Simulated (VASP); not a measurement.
# VMoN2 (R-3m) in VASP: single point with PBE

Aim: the single point of VMoN2 with PBE.

All numbers are computed with VASP 6.6.1; they aren't measurements. Logs are shortened: lines on timing, memory, paths and dates and some standing lists are left out, and cuts for length are marked.

### Step 1. The cell of the first run

The structure is trigonal, space group R-3m (No. 166). The conventional cell has a = 3.658 Å, b = 3.658 Å, c = 9.307 Å, α = 90.00°, β = 90.00°, γ = 120.00°. Within 3.0 Å of V (site symmetry -3m) lie 8 N at 2.25 to 2.34 Å and 6 Mo at 2.62 Å. Mo (site symmetry -3m) has 8 N at 2.25 to 2.31 Å and 6 V at 2.62 Å within 3.0 Å. N (site symmetry 3m) has 4 V at 2.25 to 2.34 Å and 4 Mo at 2.25 to 2.31 Å and 6 N at 2.60 to 2.64 Å within 3.0 Å.

The cell was generated, and may not be a known phase.

### Step 2. Single point, PBE, collinear spin, ferromagnetic start

Input file INCAR:

```
SYSTEM = VMoN2
  PREC = Accurate
  ENCUT = 600
  EDIFF = 1E-6
  ISMEAR = 0
  SIGMA = 0.15
  LREAL = .False.
  LASPH = .True.
  NELM = 200
  ALGO = Normal
  ISIF = 2
  LWAVE = .False.
  LCHARG = .False.
  ISPIN = 2
  MAGMOM = 2 1 0 0
  LORBIT = 11
  LMAXMIX = 4
  GGA = PE
  NBANDS = 30
  GGA_COMPAT = .False.
```

Input file KPOINTS:

```
regular mesh
0
Gamma
  4 4 4
  0 0 0
```

Input file POSCAR:

```
VMoN2
1.0
    1.8289796110      1.0559618708      3.1024623145
   -1.8289796110      1.0559618708      3.1024623145
    0.0000000000     -2.1119237416      3.1024623145
V Mo N
1 1 2
Direct
    0.0000000000      0.0000000000      0.0000000000
    0.5000000000      0.5000000000      0.5000000000
    0.2514125203      0.2514125203      0.2514125203
    0.7485874797      0.7485874797      0.7485874797
```

Potentials or basis: VASP PAW PBE potentials, release 64 (V_sv, Mo_sv, N).

Run with:

```console
$ cat potpaw_PBE.64/V_sv/POTCAR potpaw_PBE.64/Mo_sv/POTCAR potpaw_PBE.64/N/POTCAR > POTCAR
$ mpirun -np 1 vasp_std > vasp.out
```

OUTCAR:

```text
SYSTEM = VMoN2
   PREC = Accurate
   ENCUT = 600
   EDIFF = 1E-6
   ISMEAR = 0
   LREAL = .False.
   LASPH = .True.
   NELM = 200
   ISIF = 2
   ISPIN = 2
   LORBIT = 11
   GGA = PE

 ion  position               nearest neighbor table
   1  0.000  0.000  0.000-   4 2.25   4 2.25   3 2.25   3 2.25   4 2.25   3 2.25   4 2.34   3 2.34
                             2 2.62   2 2.62   2 2.62   2 2.62   2 2.62   2 2.62
   2  0.500  0.500  0.500-   3 2.25   3 2.25   4 2.25   4 2.25   3 2.25   4 2.25   4 2.31   3 2.31
                             1 2.62   1 2.62   1 2.62   1 2.62   1 2.62   1 2.62
   3  0.251  0.251  0.251-   1 2.25   1 2.25   1 2.25   2 2.25   2 2.25   2 2.25   2 2.31   1 2.34

   4  0.749  0.749  0.749-   1 2.25   1 2.25   1 2.25   2 2.25   2 2.25   2 2.25   2 2.31   1 2.34

  LATTYP: Found a trigonal (rhomboedric) cell.
 ALAT       =     3.7530646548
 COS(alpha) =     0.5250196627

  Lattice vectors:

 A1 = (   1.8289796110,   1.0559618708,   3.1024623145)
 A2 = (  -1.8289796110,   1.0559618708,   3.1024623145)
 A3 = (   0.0000000000,  -2.1119237416,   3.1024623145)

Analysis of symmetry for initial positions (statically):
=====================================================================
 Subroutine PRICEL returns:
 Original cell was already a primitive cell.

 Routine SETGRP: Setting up the symmetry group for a
 trigonal (rhombohedral) supercell.

 Subroutine GETGRP returns: Found 12 space group operations
 (whereof 12 operations were pure point group operations)
 out of a pool of 12 trial point group operations.

The static configuration has the point symmetry D_3d.

Analysis of symmetry for dynamics (positions and initial velocities):
=====================================================================
 Subroutine PRICEL returns:
 Original cell was already a primitive cell.

 Routine SETGRP: Setting up the symmetry group for a
 trigonal (rhombohedral) supercell.

 Subroutine GETGRP returns: Found 12 space group operations
 (whereof 12 operations were pure point group operations)
 out of a pool of 12 trial point group operations.

The dynamic configuration has the point symmetry D_3d.

Analysis of structural, dynamic, and magnetic symmetry:
=====================================================================
 Subroutine PRICEL returns:
 Original cell was already a primitive cell.

 Routine SETGRP: Setting up the symmetry group for a
 trigonal (rhombohedral) supercell.

 Subroutine GETGRP returns: Found 12 space group operations
 (whereof 12 operations were pure point group operations)
 out of a pool of 12 trial point group operations.

The overall configuration has the point symmetry D_3d.

 Subroutine INISYM returns: Found 12 space group operations
 (whereof 12 operations are pure point group operations),
 and found     1 'primitive' translations

----------------------------------------------------------------------------------------

                                     Primitive cell

  volume of cell :      35.9513

  direct lattice vectors                    reciprocal lattice vectors
     1.828979611  1.055961871  3.102462314     0.273376476  0.157833982  0.107441541
    -1.828979611  1.055961871  3.102462314    -0.273376476  0.157833982  0.107441541
     0.000000000 -2.111923742  3.102462314     0.000000000 -0.315667964  0.107441541

  length of vectors
     3.753064655  3.753064655  3.753064655     0.333451568  0.333451568  0.333451568

  position of ions in fractional coordinates (direct lattice)
     0.000000000  0.000000000  0.000000000
     0.500000000  0.500000000  0.500000000
     0.251412520  0.251412520  0.251412520
     0.748587480  0.748587480  0.748587480

  ion indices of the primitive-cell ions
   primitive index   ion index
                 1           1
                 2           2
                 3           3
                 4           4

----------------------------------------------------------------------------------------

 KPOINTS: regular mesh

Automatic generation of k-mesh.
 Grid dimensions read from file:
 generate k-points for:    4    4    4

 Generating k-lattice:

  Cartesian coordinates                     Fractional coordinates (reciprocal lattice)
[... 23 lines left out ...]
  0.500000  0.500000 -0.000000      3.000000
  0.250000  0.250000  0.250000      2.000000
  0.500000  0.250000  0.250000      6.000000
 -0.250000  0.250000  0.250000      6.000000
  0.500000  0.500000  0.250000      6.000000
 -0.250000  0.500000  0.250000      6.000000
  0.500000  0.500000  0.500000      1.000000
   k-points           NKPTS =     13   k-points in BZ     NKDIM =     13   number of bands    NBANDS=     30
   number of dos      NEDOS =    301   number of ions     NIONS =      4
   total plane-waves  NPLWV =  27000
   dimension x,y,z NGX =    30 NGY =   30 NGZ =   30
   dimension x,y,z NGXF=    60 NGYF=   60 NGZF=   60
   ions per type =               1   1   2
   NGX,Y,Z   is equivalent  to a cutoff of  13.29, 13.29, 13.29 a.u.
   NGXF,Y,Z  is equivalent  to a cutoff of  26.58, 26.58, 26.58 a.u.
 SYSTEM =  VMoN2
   PREC   = accura    normal or accurate (medium, high low for compatibility)
   ISTART =      0    job   : 0-new  1-cont  2-samecut
   ICHARG =      2    charge: 1-file 2-atom 10-const
   ISPIN  =      2    spin polarized calculation?
   LNONCOLLINEAR =      F non collinear calculations
   LSORBIT =      F    spin-orbit coupling
   LASPH  =      T    aspherical Exc in radial PAW
   ENCUT  =  600.0 eV  44.10 Ry    6.64 a.u.   7.50  7.50  7.50*2*pi/ulx,y,z
   NELM   =    200;   NELMIN=  2; NELMDL= -5     # of ELM steps
   EDIFF  = 0.1E-05   stopping-criterion for ELM
   LREAL  =      F    real-space projection
   EDIFFG = 0.1E-04   stopping-criterion for IOM
   NSW    =      0    number of steps for IOM
   IBRION =     -1    ionic relax: 0-MD 1-quasi-New 2-CG
   NFREE  =      0    steps in history (QN), initial steepest desc. (CG)
   ISIF   =      2    stress and relaxation
   ISYM   =      2    0-nonsym 1-usesym 2-fastsym
   POTIM  = 0.5000    time-step for ionic-motion
   TEBEG  =    0.0;   TEEND  =   0.0 temperature during run
   PSTRESS=    0.0 pullay stress
   NELECT =      37.0000    total number of electrons
   NUPDOWN=      -1.0000    fix difference up-down
   EMIN   =  10.00;   EMAX   =-10.00  energy-range for DOS
   EFERMI =   0.00;   METHOD = LEGACY
   ISMEAR =     0;   SIGMA  =   0.15  broadening in eV -4-tet -1-fermi 0-gaus
   EFERMI_NEDOS =   21; number of points for ismear=-14 and -15
   IALGO  =     38    algorithm
   IMIX   =      4    mixing-type and parameters
     AMIX     =   0.40;   BMIX     =  1.00
     AMIX_MAG =   1.60;   BMIX_MAG =  1.00
  volume/ion in A,a.u.               =       8.99        60.65
  Fermi-wavevector in a.u.,A,eV,Ry     =   1.652864  3.123460 37.170564  2.731959
  Thomas-Fermi vector in A             =   2.741400
   LORBIT       =     11    0 simple, 1 ext, 2 COOP (PROOUT), +10 PAW based schemes
   GGA     = PE    functional components
   LHFCALC =     F    Hartree Fock is set to
   AEXX    =    0.0000 exact exchange contribution
   IVDW    =     0    specifies the selected vdW correction
   LEPSILON=     F    determine dielectric tensor
   LRPA    =     F    only Hartree local field effects (RPA)
 spin polarized calculation
 Gauss-broadening in eV      SIGMA  =   0.15
  energy-cutoff  :      600.00
  volume of cell :       35.95
 maximum number of plane-waves:      1218
 NGX is ok and might be reduce to    30
   NGX = 15   NGY = 15   NGZ = 15

 number of electron      36.9999998 magnetization       0.0107223

 Free energy of the ion-electron system (eV)
  ---------------------------------------------------
  ext. energy  EPLUGINS =         0.00000000
  ---------------------------------------------------
  free energy    TOTEN  =       -37.14101354 eV

  energy without entropy =      -37.11520265  energy(sigma->0) =      -37.12810809

 E-fermi :  13.3867     XC(G=0): -14.0454

 val. band max:       13.1902725321   @ k =   0.5000   0.2500   0.2500
 cond. band min:      13.3940667740   @ k =  -0.2500   0.2500   0.0000
 fundamental gap:      0.2037942419
 Fermi energy:        13.3867272718

 spin component 1

 k-point     1 :       0.0000    0.0000    0.0000
  band No.  band energies     occupation
      1     -51.8215      1.00000
      2     -48.8309      1.00000
      3     -25.7352      1.00000
      4     -25.7352      1.00000
      5     -25.7163      1.00000
      6     -22.9084      1.00000
[... 418 lines left out ...]
     29      29.3825      0.00000
     30      29.3825      0.00000
 Fermi energy:        13.3867272718

 spin component 2

 k-point     1 :       0.0000    0.0000    0.0000
  band No.  band energies     occupation
      1     -51.8126      1.00000
      2     -48.8290      1.00000
      3     -25.7274      1.00000
      4     -25.7274      1.00000
      5     -25.7058      1.00000
      6     -22.9066      1.00000
[... 418 lines left out ...]
     29      29.3843      0.00000
     30      29.3843      0.00000

------------------------ aborting loop because EDIFF is reached ----------------------------------------

  FORCE on cell =-STRESS in cart. coord.  units (eV):
  Direction    XX          YY          ZZ          XY          YZ          ZX
  --------------------------------------------------------------------------------------
  -------------------------------------------------------------------------------------
  Total        0.1017220      0.1017220      0.0584997      0.0000000      0.0000000      0.0000000
  in kB        4.5332599      4.5332599      2.6070515      0.0000000      0.0000000      0.0000000
  external PRESSURE =       3.8911904 kB  Pullay stress =       0.0000000 kB

 VOLUME and BASIS-vectors are now :
 -----------------------------------------------------------------------------
  energy-cutoff  :      600.00
  volume of cell :       35.95
      direct lattice vectors                 reciprocal lattice vectors
     1.828979611  1.055961871  3.102462314     0.273376476  0.157833982  0.107441541
    -1.828979611  1.055961871  3.102462314    -0.273376476  0.157833982  0.107441541
     0.000000000 -2.111923742  3.102462314     0.000000000 -0.315667964  0.107441541

 POSITION                                       TOTAL-FORCE (eV/Angst)
 -----------------------------------------------------------------------------------
      0.00000      0.00000      0.00000        -0.000000      0.000000     -0.000000
      0.00000      0.00000      4.65369         0.000000      0.000000     -0.000000
      0.00000      0.00000      2.33999         0.000000     -0.000000     -0.001293
      0.00000      0.00000      6.96739         0.000000      0.000000      0.001293
 -----------------------------------------------------------------------------------
    total drift:                                0.000000      0.000000      0.000000

  FREE ENERGIE OF THE ION-ELECTRON SYSTEM (eV)
  ---------------------------------------------------
  free  energy   TOTEN  =       -37.1410135405 eV

  energy  without entropy=      -37.1152026467  energy(sigma->0) =      -37.12810809

 total charge

# of ion       s       p       d       tot
------------------------------------------
    1        2.239   6.230   3.202  11.671
    2        2.303   6.217   3.992  12.512
    3        1.244   2.422   0.000   3.666
    4        1.244   2.422   0.000   3.666
--------------------------------------------------
tot          7.029  17.291   7.194  31.514

 magnetization (x)

# of ion       s       p       d       tot
------------------------------------------
    1        0.000   0.000   0.008   0.008
    2        0.000   0.000   0.002   0.002
    3        0.000  -0.001   0.000  -0.001
    4        0.000  -0.001   0.000  -0.001
--------------------------------------------------
tot          0.000  -0.001   0.010   0.009
```

Wall time 47 s (1 thread of Intel Xeon 8481C, shared host); peak memory 0.2 GiB.

What came out:

| Item | Value |
| --- | --- |
| Free energy | -37.1410 eV |
| Pressure | 0.4 GPa |
| Net moment | 0.01 μB per cell |
| Valence electrons inside the program's atomic spheres | V 11.67; Mo 12.51; N 3.67 |

Levels at points of the mesh, in eV from the Fermi level:
Spin up:
| k point | band 15 | band 16 | band 17 | band 18 | band 19 | band 20 | band 21 | band 22 |
| --- | --- | --- | --- | --- | --- | --- | --- | --- |
| (0.00, 0.00, 0.00) | -4.52 | -2.17 | -2.17 | -2.03 | 1.40 | 1.40 | 1.47 | 3.21 |
| (0.50, 0.00, 0.00) | -4.89 | -4.84 | -1.44 | -1.31 | -0.73 | -0.70 | 0.83 | 1.27 |
| (0.50, 0.50, 0.00) | -4.15 | -3.47 | -3.14 | -1.24 | -0.42 | -0.34 | 0.50 | 1.82 |
| (0.50, 0.50, 0.50) | -4.71 | -4.61 | -1.49 | -1.49 | -0.78 | -0.78 | 0.46 | 0.72 |
Spin down:
| k point | band 16 | band 17 | band 18 | band 19 | band 20 | band 21 |
| --- | --- | --- | --- | --- | --- | --- |
| (0.00, 0.00, 0.00) | -2.17 | -2.17 | -2.03 | 1.40 | 1.40 | 1.49 |
| (0.50, 0.00, 0.00) | -4.84 | -1.44 | -1.31 | -0.72 | -0.70 | 0.84 |
| (0.50, 0.50, 0.00) | -3.47 | -3.14 | -1.24 | -0.41 | -0.34 | 0.50 |
| (0.50, 0.50, 0.50) | -4.61 | -1.49 | -1.49 | -0.78 | -0.78 | 0.47 |

Caveat: the k points lie up to 0.52 Å⁻¹ apart; the moments typed at the start vanished in this run.
